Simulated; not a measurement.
# Equation of state of niobium, dhcp

Theory: DFT, PBEsol, plane waves (420 eV) with PAW, scalar-relativistic. (PAW data from PBE, frozen cores regenerated.)

The cell is scaled uniformly from the relaxed one, with fractional coordinates and shape fixed. Energies are extrapolated to zero smearing, pressures are those at the given smearing. Magnetic state: spin not included.

| V (Å³/atom) | E − E₀ (meV/atom) | P (GPa) |
| --- | --- | --- |
| 15.877 | 170.4 | 28.04 |
| 16.598 | 70.6 | 16.93 |
| 17.320 | 16.3 | 7.73 |
| 18.042 | 0.0 | 0.11 |
| 18.763 | 15.0 | -6.21 |
| 19.485 | 56.1 | -11.43 |
| 20.207 | 118.6 | -15.75 |

Task: Fit a third-order Birch-Murnaghan equation.

Result: V₀ = 18.03 Å³/atom, B₀ = 174 GPa, B₀′ = 3.7.

Run times: 7 timed runs behind this (PBEsol equation of state) needed 4.2 to 6.2 s of wall time each (median 4.8 s), on 2 threads of Intel Xeon Platinum 8375C (Ice Lake). Shared hosts; development build.
